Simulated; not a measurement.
**C: from a guess to a relaxed structure**

The task: take a trial cell of C to zero force and stress.

Program: an electronic-structure code. Level of theory: DFT PBE, scalar-relativistic, plane waves, PAW. These are calculated values, not measurements.

## Step 1: Starting point

Symmetry: I4/mmm, No. 139, tetragonal system. Conventional cell: a = 4.224 Å, b = 4.224 Å, c = 2.535 Å, α = 90.00°, β = 90.00°, γ = 90.00°. Around C (site symmetry m2m) lie 4 C at 1.52 Å.

Coordinates:

```
C
1.0
    -2.11187    2.11187    1.26750
     2.11187   -2.11187    1.26750
     2.11187    2.11187   -1.26750
C
4
Direct
  0.68050 0.68050 0.36100
  0.31950 0.31950 0.63900
  0.31950 0.68050 0.00000
  0.68050 0.31950 0.00000
```

A structure generator made this guess: 4-connected net of one element (I4/mmm, No. 139). Lengths come from tabulated atomic sizes and are only a guess.

## Step 2: Probe: one point on a coarse mesh

Input file input.yaml:

```yaml
crystal:
  lattice:
    - [-2.11187236, 2.11187236, 1.26749777]
    - [2.11187236, -2.11187236, 1.26749777]
    - [2.11187236, 2.11187236, -1.26749777]
  atoms:
    - { symbol: C, position: [0.68049857, 0.68049857, 0.36099713] }
    - { symbol: C, position: [0.31950143, 0.31950143, 0.63900287] }
    - { symbol: C, position: [0.31950143, 0.68049857, 0.0] }
    - { symbol: C, position: [0.68049857, 0.31950143, 0.0] }
basis:
  ecutwfc: 420
kpoints:
  mp_grid: { grid: [8, 8, 8] }
hamiltonian:
  xc: pbe
scf:
  occupations: { method: gaussian, width: 0.1 }
  lower_state_search: "off"
output:
  forces: true
  stress: true
  eigenvalues: true
```

Command:

```console
$ dft run input.yaml --threads 1 --pin off --max-ram 2560MiB --backend cpu --events-out ev --progress --plain --runs-dir out
```

Standard output, shortened:

```text
Warning: RAYON_NUM_THREADS=1 ignored (pool sized by the plan → 1); use --threads N
[...]
Pseudopotentials: kind: paw
Pseudopotential: C, paw, valence charge 4, recommended cutoff 420 eV (normal), C.paw
Functional definition: PBE
[...]
Crystal: 4 atoms, lattice volume = 22.612 Å³
Basis set: ecut = 420 eV, 425 PW (Γ), exchange–correlation on 48×48×48 points (8 copies of the dense FFT grid, shifted against one another)
Bands: 12, of which v1, the nominal top of the filled ones, is band 8 counted from 1 (7 counted from 0)
Symmetry: 16 space group operations
Space group: I4/mmm (ITA 139), of the structure as read, at distance tolerance 2.8e-5 Å
k-points: 59 of 512
[...]
SCF iter   1: F=—  HF=-1002.217676 eV  |F-HF|=—  |Δ(HF+E_count)|=         —  Δρ=9.32e-3  dr2=7.26e-3  ethr=1.77e-3  ⟨swp⟩=5.2  Hψ=4131  notcnv=0
[...]
SCF iter   6: F=-1002.217679 eV  HF=-1002.217679 eV  |F-HF|=1.46e-11  |Δ(HF+E_count)|=   1.07e-8  Δρ=4.58e-7  dr2=4.19e-11  ethr=2.57e-11  ⟨swp⟩=1.9  Hψ=2242  notcnv=0
[...]
SCF converged after 6 iterations
Free energy (F): -1002.217679 eV
[...]
E sigma→0 (E₀):  -1002.217679 eV
Fermi energy:    14.877964 eV
[...]
--- Forces (eV/Å), atoms counted from 1 ---
  atom   1  C      0.31145409     0.31145409     0.00000000
  atom   2  C     -0.31145409    -0.31145409     0.00000000
  atom   3  C      0.31145409    -0.31145409    -0.00000000
  atom   4  C     -0.31145409     0.31145409    -0.00000000
[...]
--- Stress (GPa, compression-positive) ---
       44.938821       0.000000       0.000000
        0.000000      44.938821      -0.000000
        0.000000       0.000000      -7.730377
  P = ⅓ Tr σ = 27.3824 GPa (273.824 kbar)
--- Band table (eV; the first three rows and the last of 59) ---
  k-point 0: bands = ["-8.5261", "2.3660", "3.9918", "3.9918", "5.9544", "9.8518", "9.8518", "12.4067", "17.4577", "19.1495", "19.1495", "22.4614"]
[...]
```

Wall time 0.95 s (1 thread of Arm Neoverse V2, shared host); peak memory 0.26 GiB.

The probe gives pressure 27.4 GPa, largest force 0.44 eV/Å, gap on this mesh 2.18 eV. A cheap, loose relaxation comes first.

## Step 3: Coarse relaxation

input.yaml: that of step 2 with these lines changed.

```diff
@@ -23 +23,6 @@
   eigenvalues: true
+relax:
+  adjacent_minimum: "off"
+  f_tol: 0.04
+  max_steps: 70
+  cell: { stress_tol: 0.4 }
```

Command:

```console
$ dft run input.yaml --threads 1 --pin off --max-ram 2560MiB --backend cpu --events-out ev --progress --plain --runs-dir out
```

Standard output:

```text
Warning: RAYON_NUM_THREADS=1 ignored (pool sized by the plan → 1); use --threads N
Engine: dft, aarch64-unknown-linux-gnu
Pseudopotentials: kind: paw
Pseudopotential: C, paw, valence charge 4, recommended cutoff 420 eV (normal), C.paw
Functional definition: PBE
  parameter kappa = 0.804
  parameter beta = 0.06672455060314922
  exchange = pbe_x(kappa = kappa, mu = beta*pi^2/3)
  correlation = pbe_c(beta = beta)
Crystal: 4 atoms, lattice volume = 22.612 Å³
Basis set: ecut = 420 eV, 425 PW (Γ), exchange–correlation on 48×48×48 points (8 copies of the dense FFT grid, shifted against one another)
Bands: 12, of which v1, the nominal top of the filled ones, is band 8 counted from 1 (7 counted from 0)
Symmetry: 16 space group operations
Space group: I4/mmm (ITA 139), of the structure as read, at distance tolerance 2.8e-5 Å
k-points: 59 of 512
Non-local potential: C, projectors of the file, l = 0: 2, l = 1: 2, l = 2: 1
PAW form: soft (Blöchl's): semilocal exchange-correlation on the pseudo side does not see the compensation charge
PAW one-centre angular grid: C, 110 points (default); XC on 64 Gauss nodes
Initial density: superposition of atomic densities (neutral atoms: chi_scale 0, normalization atom), corrected by the library's trained network
Initial wavefunctions: pseudopotential atomic-orbital guess
Functional: x = pbe(κ = 0.804, μ = 0.2195149727645171), c = pbe(β = 0.06672455060314922)
SCF iter   1: F=—  HF=-1002.217675 eV  |F-HF|=—  |Δ(HF+E_count)|=         —  Δρ=9.32e-3  dr2=7.26e-3  ethr=1.77e-3  ⟨swp⟩=5.2  Hψ=4132  notcnv=0
preconditioner: auto → none  [insulator: Δε(μ)=2.214 eV  Ē_g=17.008 eV  σ=0.100 eV  W_gap=1.00  n_scr=4 (ndim 8)  ℏωp=31.2 eV  f_vac=0.000  D(μ)=0.00/eV (n_scr^D=0)  ε∞_Penn≈4.4]
SCF iter   2: F=—  HF=-1002.217170 eV  |F-HF|=—  |Δ(HF+E_count)|=   5.05e-4  Δρ=4.10e-3  dr2=9.14e-4  ethr=4.54e-5  ⟨swp⟩=2.1  Hψ=1580  notcnv=0
SCF iter   3: F=—  HF=-1002.217634 eV  |F-HF|=—  |Δ(HF+E_count)|=   4.63e-4  Δρ=9.67e-4  dr2=4.83e-5  ethr=5.71e-6  ⟨swp⟩=2.2  Hψ=1162  notcnv=0
SCF iter   4: F=—  HF=-1002.217678 eV  |F-HF|=—  |Δ(HF+E_count)|=   4.44e-5  Δρ=9.32e-5  dr2=6.42e-7  ethr=3.02e-7  ⟨swp⟩=2.6  Hψ=1127  notcnv=0
iter 5 did not close the SCF: its close was put off for the readings that it lacked (scf_convergence_deferred on its scf_iter line)
SCF iter   5: F=-1002.217679 eV  HF=-1002.217679 eV  |F-HF|=9.56e-9  |Δ(HF+E_count)|=   9.27e-7  Δρ=7.24e-6  dr2=4.11e-9  ethr=4.01e-9  ⟨swp⟩=2.1  Hψ=1171  notcnv=0
SCF iter   6: F=-1002.217679 eV  HF=-1002.217679 eV  |F-HF|=1.31e-11  |Δ(HF+E_count)|=   1.06e-8  Δρ=4.63e-7  dr2=4.33e-11  ethr=2.57e-11  ⟨swp⟩=1.8  Hψ=2236  notcnv=0
SCF 1 converged in 6 iterations: F = -1002.217679 eV  dr2 = 4.33e-11
relax step   1: F+E_penalty+E_count = -1002.21767899 eV  Δ(F+E_penalty+E_count) = +0.000e0 eV  max|allowed force component| = 3.115e-1 eV/Å  Δτ_max = 0.0000 Å  P = +27.382 GPa  Ω = 22.612 Å³  (6 SCF iters, dr2 threshold 1.00e-7 eV, accepted)
Crystal: 4 atoms, lattice volume = 23.526 Å³
Basis set: ecut = 420 eV, 485 PW (Γ), exchange–correlation on 48×48×48 points (8 copies of the dense FFT grid, shifted against one another)
Initial density: handed on by an earlier stage of this run
Initial wavefunctions: those handed on with the density
iter 1 solved again at ethr=1.53e-4 eV; its pass at ethr=3.10e-3 eV (dr2=2.45e-2 eV) is discarded
SCF iter   1: F=—  HF=-1002.403806 eV  |F-HF|=—  |Δ(HF+E_count)|=         —  Δρ=1.25e-2  dr2=2.40e-2  ethr=1.53e-4  ⟨swp⟩=1.0  Hψ=5861  notcnv=0
preconditioner: auto → none  [insulator: Δε(μ)=2.299 eV  Ē_g=16.638 eV  σ=0.100 eV  W_gap=1.00  n_scr=4 (ndim 8)  ℏωp=30.6 eV  f_vac=0.000  D(μ)=0.00/eV (n_scr^D=0)  ε∞_Penn≈4.4]
SCF iter   2: F=—  HF=-1002.398674 eV  |F-HF|=—  |Δ(HF+E_count)|=   5.13e-3  Δρ=5.16e-3  dr2=3.58e-3  ethr=1.50e-4  ⟨swp⟩=1.9  Hψ=1035  notcnv=0
SCF iter   3: F=—  HF=-1002.398398 eV  |F-HF|=—  |Δ(HF+E_count)|=   2.77e-4  Δρ=5.72e-4  dr2=2.52e-5  ethr=2.24e-5  ⟨swp⟩=2.1  Hψ=1188  notcnv=0
SCF iter   4: F=—  HF=-1002.398422 eV  |F-HF|=—  |Δ(HF+E_count)|=   2.44e-5  Δρ=9.77e-5  dr2=1.45e-6  ethr=1.57e-7  ⟨swp⟩=2.4  Hψ=1178  notcnv=0
SCF iter   5: F=-1002.398422 eV  HF=-1002.398422 eV  |F-HF|=1.54e-8  |Δ(HF+E_count)|=   1.82e-7  Δρ=1.11e-5  dr2=1.05e-8  ethr=2.50e-9  ⟨swp⟩=6.4  Hψ=3578  notcnv=0
SCF 2 converged in 5 iterations: F = -1002.398422 eV  dr2 = 1.05e-8
relax step   2: F+E_penalty+E_count = -1002.39842231 eV  Δ(F+E_penalty+E_count) = -1.807e-1 eV  max|allowed force component| = 6.363e-1 eV/Å  Δτ_max = 0.0127 Å  P = +9.819 GPa  Ω = 23.526 Å³  energy of the carried Pulay correction = -5.571e-3 eV  (5 SCF iters, dr2 threshold 4.00e-7 eV, accepted)
Crystal: 4 atoms, lattice volume = 23.857 Å³
Basis set: ecut = 420 eV, 493 PW (Γ), exchange–correlation on 48×48×48 points (8 copies of the dense FFT grid, shifted against one another)
iter 1 solved again at ethr=2.55e-5 eV; its pass at ethr=3.10e-3 eV (dr2=4.08e-3 eV) is discarded
SCF iter   1: F=—  HF=-1002.427525 eV  |F-HF|=—  |Δ(HF+E_count)|=         —  Δρ=4.23e-3  dr2=3.82e-3  ethr=2.55e-5  ⟨swp⟩=1.2  Hψ=5015  notcnv=0
preconditioner: auto → none  [insulator: Δε(μ)=2.424 eV  Ē_g=16.463 eV  σ=0.100 eV  W_gap=1.00  n_scr=4 (ndim 8)  ℏωp=30.4 eV  f_vac=0.000  D(μ)=0.00/eV (n_scr^D=0)  ε∞_Penn≈4.4]
SCF iter   2: F=—  HF=-1002.426372 eV  |F-HF|=—  |Δ(HF+E_count)|=   1.15e-3  Δρ=1.41e-3  dr2=3.79e-4  ethr=2.39e-5  ⟨swp⟩=2.3  Hψ=1184  notcnv=0
SCF iter   3: F=—  HF=-1002.426312 eV  |F-HF|=—  |Δ(HF+E_count)|=   6.03e-5  Δρ=2.41e-4  dr2=6.88e-6  ethr=2.37e-6  ⟨swp⟩=2.1  Hψ=1183  notcnv=0
SCF iter   4: F=-1002.426316 eV  HF=-1002.426316 eV  |F-HF|=3.48e-7  |Δ(HF+E_count)|=   3.94e-6  Δρ=5.93e-5  dr2=3.06e-7  ethr=2.50e-9  ⟨swp⟩=6.9  Hψ=3699  notcnv=0
SCF 3 converged in 4 iterations: F = -1002.426316 eV  dr2 = 3.06e-7
relax step   3: F+E_penalty+E_count = -1002.42631622 eV  Δ(F+E_penalty+E_count) = -2.789e-2 eV  max|allowed force component| = 3.205e-1 eV/Å  Δτ_max = 0.0056 Å  P = +3.148 GPa  Ω = 23.857 Å³  energy of the carried Pulay correction = -7.536e-3 eV  (4 SCF iters, dr2 threshold 4.00e-7 eV, accepted)
Crystal: 4 atoms, lattice volume = 24.058 Å³
iter 1 solved again at ethr=1.33e-5 eV; its pass at ethr=3.10e-3 eV (dr2=2.13e-3 eV) is discarded
SCF iter   1: F=—  HF=-1002.432440 eV  |F-HF|=—  |Δ(HF+E_count)|=         —  Δρ=3.24e-3  dr2=2.06e-3  ethr=1.33e-5  ⟨swp⟩=1.4  Hψ=4966  notcnv=0
preconditioner: auto → none  [insulator: Δε(μ)=2.515 eV  Ē_g=16.352 eV  σ=0.100 eV  W_gap=1.00  n_scr=4 (ndim 8)  ℏωp=30.3 eV  f_vac=0.000  D(μ)=0.00/eV (n_scr^D=0)  ε∞_Penn≈4.4]
SCF iter   2: F=—  HF=-1002.431795 eV  |F-HF|=—  |Δ(HF+E_count)|=   6.45e-4  Δρ=1.10e-3  dr2=1.82e-4  ethr=1.29e-5  ⟨swp⟩=2.4  Hψ=1168  notcnv=0
SCF iter   3: F=—  HF=-1002.431770 eV  |F-HF|=—  |Δ(HF+E_count)|=   2.55e-5  Δρ=2.33e-4  dr2=5.96e-6  ethr=1.14e-6  ⟨swp⟩=2.1  Hψ=1179  notcnv=0
SCF iter   4: F=-1002.431772 eV  HF=-1002.431772 eV  |F-HF|=1.05e-7  |Δ(HF+E_count)|=   2.14e-6  Δρ=3.72e-5  dr2=1.22e-7  ethr=2.50e-9  ⟨swp⟩=6.5  Hψ=3636  notcnv=0
SCF 4 converged in 4 iterations: F = -1002.431772 eV  dr2 = 1.22e-7
relax step   4: F+E_penalty+E_count = -1002.43177193 eV  Δ(F+E_penalty+E_count) = -5.456e-3 eV  max|allowed force component| = 3.164e-2 eV/Å  Δτ_max = 0.0049 Å  P = -0.653 GPa  Ω = 24.058 Å³  energy of the carried Pulay correction = -8.714e-3 eV  (4 SCF iters, dr2 threshold 4.00e-7 eV, accepted)
Crystal: 4 atoms, lattice volume = 24.010 Å³
iter 1 solved again at ethr=5.11e-7 eV; its pass at ethr=3.10e-3 eV (dr2=8.18e-5 eV) is discarded
SCF iter   1: F=—  HF=-1002.432222 eV  |F-HF|=—  |Δ(HF+E_count)|=         —  Δρ=6.88e-4  dr2=8.07e-5  ethr=5.11e-7  ⟨swp⟩=1.9  Hψ=5000  notcnv=0
preconditioner: auto → none  [insulator: Δε(μ)=2.538 eV  Ē_g=16.374 eV  σ=0.100 eV  W_gap=1.00  n_scr=4 (ndim 8)  ℏωp=30.3 eV  f_vac=0.000  D(μ)=0.00/eV (n_scr^D=0)  ε∞_Penn≈4.4]
SCF iter   2: F=—  HF=-1002.432194 eV  |F-HF|=—  |Δ(HF+E_count)|=   2.86e-5  Δρ=2.56e-4  dr2=1.02e-5  ethr=5.05e-7  ⟨swp⟩=2.0  Hψ=1142  notcnv=0
SCF iter   3: F=-1002.432191 eV  HF=-1002.432191 eV  |F-HF|=3.46e-8  |Δ(HF+E_count)|=   2.65e-6  Δρ=2.94e-5  dr2=6.99e-8  ethr=2.50e-9  ⟨swp⟩=3.4  Hψ=3185  notcnv=0
SCF 5 converged in 3 iterations: F = -1002.432191 eV  dr2 = 6.99e-8
relax step   5: F+E_penalty+E_count = -1002.43219117 eV  Δ(F+E_penalty+E_count) = -4.192e-4 eV  max|allowed force component| = 6.977e-3 eV/Å  Δτ_max = 0.0007 Å  P = +0.182 GPa  Ω = 24.010 Å³  energy of the carried Pulay correction = -8.431e-3 eV  (3 SCF iters, dr2 threshold 4.00e-7 eV, accepted)
Initial wavefunctions: pseudopotential atomic-orbital guess (no wavefunctions were taken with the density)
iter 1 solved again at ethr=1.45e-7 eV; its pass at ethr=3.10e-3 eV (dr2=2.32e-5 eV) is discarded
SCF iter   1: F=—  HF=-1002.445257 eV  |F-HF|=—  |Δ(HF+E_count)|=         —  Δρ=7.14e-4  dr2=1.76e-5  ethr=1.45e-7  ⟨swp⟩=2.6  Hψ=5886  notcnv=0
preconditioner: auto → none  [insulator: Δε(μ)=2.540 eV  Ē_g=16.373 eV  σ=0.100 eV  W_gap=1.00  n_scr=4 (ndim 8)  ℏωp=30.3 eV  f_vac=0.000  D(μ)=0.00/eV (n_scr^D=0)  ε∞_Penn≈4.4]
SCF iter   2: F=—  HF=-1002.445280 eV  |F-HF|=—  |Δ(HF+E_count)|=   2.28e-5  Δρ=3.56e-4  dr2=3.91e-6  ethr=1.10e-7  ⟨swp⟩=2.0  Hψ=1150  notcnv=0
SCF iter   3: F=—  HF=-1002.445290 eV  |F-HF|=—  |Δ(HF+E_count)|=   9.54e-6  Δρ=2.17e-5  dr2=1.62e-8  ethr=2.44e-8  ⟨swp⟩=2.6  Hψ=1218  notcnv=0
SCF iter   4: F=—  HF=-1002.445290 eV  |F-HF|=—  |Δ(HF+E_count)|=   5.96e-7  Δρ=1.57e-6  dr2=3.96e-10  ethr=1.60e-11  ⟨swp⟩=5.5  Hψ=2935  notcnv=0
SCF iter   5: F=-1002.445290 eV  HF=-1002.445290 eV  |F-HF|=2.52e-11  |Δ(HF+E_count)|=  2.65e-11  Δρ=4.71e-7  dr2=1.74e-11  ethr=2.47e-12  ⟨swp⟩=2.0  Hψ=2410  notcnv=0
SCF 6 converged in 5 iterations: F = -1002.445290 eV  dr2 = 1.74e-11
relax step   6: F+E_penalty+E_count = -1002.44529016 eV  Δ(F+E_penalty+E_count) = -1.310e-2 eV  max|allowed force component| = 1.957e-4 eV/Å  Δτ_max = 0.0000 Å  P = +0.930 GPa  Ω = 24.010 Å³  stress off target by 1.09e0 GPa  SCF on the basis re-selected at this cell (its energy is not comparable with the rows above)  (5 SCF iters)
basis re-selected at this cell: Δ(F+E_penalty+E_count) = -1.310e-2 eV, ΔP = +0.748 GPa vs the last step (what re-selecting the basis moved, of the pressure what is left beyond the Pulay correction that the steps carried, after the strain that the cell walked since its last selection, with what the two solves' SCF thresholds leave and, on support functions, any second-order correction that the steps lacked; it is no measure of the basis error at this ecutwfc). This SCF's stress stands 1.09e0 GPa from its target on what of the cell is left free (relax.cell.stress_tol is 4.00e-1 GPa) and its largest allowed force component is 1.96e-4 eV/Å (relax.f_tol is 4.00e-2 eV/Å): not within both, so this SCF does not close the relaxation
Crystal: 4 atoms, lattice volume = 24.066 Å³
iter 1 solved again at ethr=4.99e-7 eV; its pass at ethr=3.10e-3 eV (dr2=7.98e-5 eV) is discarded
SCF iter   1: F=—  HF=-1002.445149 eV  |F-HF|=—  |Δ(HF+E_count)|=         —  Δρ=5.80e-4  dr2=7.40e-5  ethr=4.99e-7  ⟨swp⟩=1.1  Hψ=4821  notcnv=0
preconditioner: auto → none  [insulator: Δε(μ)=2.543 eV  Ē_g=16.347 eV  σ=0.100 eV  W_gap=1.00  n_scr=4 (ndim 8)  ℏωp=30.3 eV  f_vac=0.000  D(μ)=0.00/eV (n_scr^D=0)  ε∞_Penn≈4.4]
SCF iter   2: F=—  HF=-1002.445125 eV  |F-HF|=—  |Δ(HF+E_count)|=   2.37e-5  Δρ=2.07e-4  dr2=9.48e-6  ethr=4.63e-7  ⟨swp⟩=2.0  Hψ=1166  notcnv=0
SCF iter   3: F=-1002.445123 eV  HF=-1002.445123 eV  |F-HF|=4.13e-8  |Δ(HF+E_count)|=   2.11e-6  Δρ=1.99e-5  dr2=5.01e-8  ethr=2.50e-9  ⟨swp⟩=3.4  Hψ=3010  notcnv=0
SCF 7 converged in 3 iterations: F = -1002.445123 eV  dr2 = 5.01e-8
relax step   7: F+E_penalty+E_count = -1002.44512316 eV  Δ(F+E_penalty+E_count) = +1.670e-4 eV  max|allowed force component| = 6.933e-4 eV/Å  Δτ_max = 0.0001 Å  P = -0.011 GPa  Ω = 24.066 Å³  energy of the carried Pulay correction = -3.422e-4 eV  (3 SCF iters, dr2 threshold 4.00e-7 eV, accepted)
iter 1 solved again at ethr=4.24e-8 eV; its pass at ethr=3.10e-3 eV (dr2=6.79e-6 eV) is discarded
SCF iter   1: F=—  HF=-1002.445397 eV  |F-HF|=—  |Δ(HF+E_count)|=         —  Δρ=2.76e-5  dr2=6.58e-8  ethr=4.24e-8  ⟨swp⟩=3.2  Hψ=6016  notcnv=0
preconditioner: auto → none  [insulator: Δε(μ)=2.547 eV  Ē_g=16.348 eV  σ=0.100 eV  W_gap=1.00  n_scr=4 (ndim 8)  ℏωp=30.3 eV  f_vac=0.000  D(μ)=0.00/eV (n_scr^D=0)  ε∞_Penn≈4.4]
SCF iter   2: F=—  HF=-1002.445398 eV  |F-HF|=—  |Δ(HF+E_count)|=   8.68e-7  Δρ=1.35e-5  dr2=1.55e-8  ethr=4.11e-10  ⟨swp⟩=2.4  Hψ=1147  notcnv=0
SCF iter   3: F=-1002.445398 eV  HF=-1002.445398 eV  |F-HF|=4.00e-11  |Δ(HF+E_count)|=   2.38e-8  Δρ=1.11e-6  dr2=2.62e-10  ethr=1.60e-11  ⟨swp⟩=3.7  Hψ=2916  notcnv=0
SCF 8 converged in 3 iterations: F = -1002.445398 eV  dr2 = 2.62e-10
relax step   8: F+E_penalty+E_count = -1002.44539810 eV  Δ(F+E_penalty+E_count) = -2.749e-4 eV  max|allowed force component| = 7.188e-4 eV/Å  Δτ_max = 0.0000 Å  P = -0.005 GPa  Ω = 24.066 Å³  stress off target by 1.24e-2 GPa  SCF on the basis re-selected at this cell (its energy is not comparable with the rows above)  (3 SCF iters)
basis re-selected at this cell: Δ(F+E_penalty+E_count) = -2.749e-4 eV, ΔP = +0.006 GPa vs the last step (what re-selecting the basis moved, of the pressure what is left beyond the Pulay correction that the steps carried, after the strain that the cell walked since its last selection, with what the two solves' SCF thresholds leave and, on support functions, any second-order correction that the steps lacked; it is no measure of the basis error at this ecutwfc). This SCF's stress stands 1.24e-2 GPa from its target on what of the cell is left free (relax.cell.stress_tol is 4.00e-1 GPa) and its largest allowed force component is 7.19e-4 eV/Å (relax.f_tol is 4.00e-2 eV/Å): within both
SCF converged after 3 iterations
Free energy (F): -1002.445398 eV
Harris-Foulkes:  -1002.445398 eV  (|F-HF|=4.00e-11)
Internal energy: -1002.445398 eV  (E = F + TS)
E sigma→0 (E₀):  -1002.445398 eV
Fermi energy:    13.818287 eV
--- Per-component energies (eV) ---
  E_band       = 55.797437
  E_kinetic    = 366.916145
  E_local      = -286.130153  (includes V_loc(G=0)·N_el)
  E_nonlocal   = 106.753398
  E_hartree    = 67.779533
  E_xc         = -194.148642
  E_vxc        = -240.922385  (∫ρ·V_xc dr)
  E_paw        = -396.675217  (= ΣΔE_a)
  E_vpaw       = -26.378790  (= ΣTr[D̂ρ^β])
  E_aug_tail   = 0.000028  (compensation charges beyond the density's cutoff)
  E_ewald      = -666.940491
  E_smearing   = -0.000000  (= −TS)
  E_closure    = 0.000000  (closes the sum)
  Σ components = -1002.445398   (vs F -1002.445398, Δ=0.00e0)
--- Forces (eV/Å), atoms counted from 1 ---
  atom   1  C      0.00071884     0.00071884     0.00000000
  atom   2  C     -0.00071884    -0.00071884     0.00000000
  atom   3  C      0.00071884    -0.00071884    -0.00000000
  atom   4  C     -0.00071884     0.00071884    -0.00000000
  max |Σ_I F_I| component: 1.73e-17 eV/Å
--- Stress (GPa, compression-positive) ---
       -0.000943       0.000000       0.000000
        0.000000      -0.000943       0.000000
        0.000000      -0.000000      -0.012401
  P = ⅓ Tr σ = -0.0048 GPa (-0.048 kbar)
--- Band table (eV; the first three rows and the last of 59) ---
  k-point 0: bands = ["-8.7865", "0.7885", "3.1560", "3.1560", "5.2956", "9.2833", "9.2833", "11.6545", "17.0001", "17.3064", "17.3064", "21.5316"]
  k-point 1: bands = ["-8.6048", "-0.2736", "3.2613", "3.3429", "6.2840", "9.1131", "9.2539", "10.9127", "16.9474", "17.5234", "17.8432", "20.6825"]
  k-point 2: bands = ["-8.0692", "-2.1399", "3.4676", "3.8963", "7.8084", "8.7512", "9.1824", "9.3593", "16.6574", "18.6145", "18.9216", "20.2324"]
  k-point 58: bands = ["-3.6524", "-3.6524", "-3.5650", "1.5756", "6.2848", "11.8934", "12.5449", "12.5449", "17.2851", "19.0497", "22.1217", "22.9236"]
--- Relaxed structure (6 steps of the walk, 6 accepted, 2 SCFs on fresh bases) ---
  F+E_penalty+E_count = -1002.44539810 eV   max|allowed force component| = 7.188e-4 eV/Å   (the final SCF, on the basis selected at the relaxed cell)
  cell:  # Å, volume = 24.0663 Å³
    - [-2.1893959733295607, 2.1893959733295607, 1.2551624277667377]
    - [2.1893959733295607, -2.1893959733295607, 1.2551624277667377]
    - [2.1893959733295607, 2.1893959733295607, -1.2551624277667377]
  atoms:
    - { symbol: C, position: [0.6802408877344025, 0.6802408877344025, 0.36048177546880494] }
    - { symbol: C, position: [0.3197591122655975, 0.3197591122655975, 0.639518224531195] }
    - { symbol: C, position: [0.3197591122655975, 0.6802408877344025, 0.0] }
    - { symbol: C, position: [0.6802408877344025, 0.3197591122655975, 0.0] }
```

Wall time 7.7 s (1 thread of Arm Neoverse V2, shared host); peak memory 0.28 GiB.

Relaxation path:

| step | energy from step 1 (eV/cell) | largest force component (eV/Å) | pressure (GPa) | volume (Å³) |
| --- | --- | --- | --- | --- |
| 1 | 0.0000 | 0.3115 | 27.38 | 22.61 |
| 2 | -0.1807 | 0.6363 | 9.82 | 23.53 |
| 3 | -0.2086 | 0.3205 | 3.15 | 23.86 |
| 4 | -0.2141 | 0.0316 | -0.65 | 24.06 |
| 5 | -0.2145 | 0.0070 | 0.18 | 24.01 |
| 6 | -0.2276 | 0.0002 | 0.93 | 24.01 |
| 7 | -0.2274 | 0.0007 | -0.01 | 24.07 |
| 8 | -0.2277 | 0.0007 | 0.00 | 24.07 |

Step 1 is the start. Steps 6, 8 each repeat the geometry before them on a plane-wave basis chosen anew, so the energy can jump there without any move.

Lengths and angles in the start's conventional setting:

|  | before | after | change |
| --- | --- | --- | --- |
| a (Å) | 4.224 | 4.379 | +3.7 % |
| b (Å) | 4.224 | 4.379 | +3.7 % |
| c (Å) | 2.535 | 2.510 | -1.0 % |
| volume (Å³/atom) | 5.65 | 6.02 | +6.4 % |
| shortest distance (Å) | 1.515 | 1.524 | +0.6 % |
| space group (0.01 Å) | I4/mmm | I4/mmm | same |

The run keeps the 16 symmetry operations of the start, so it could not have lowered the symmetry.

(Continued in part 2 of 2.)
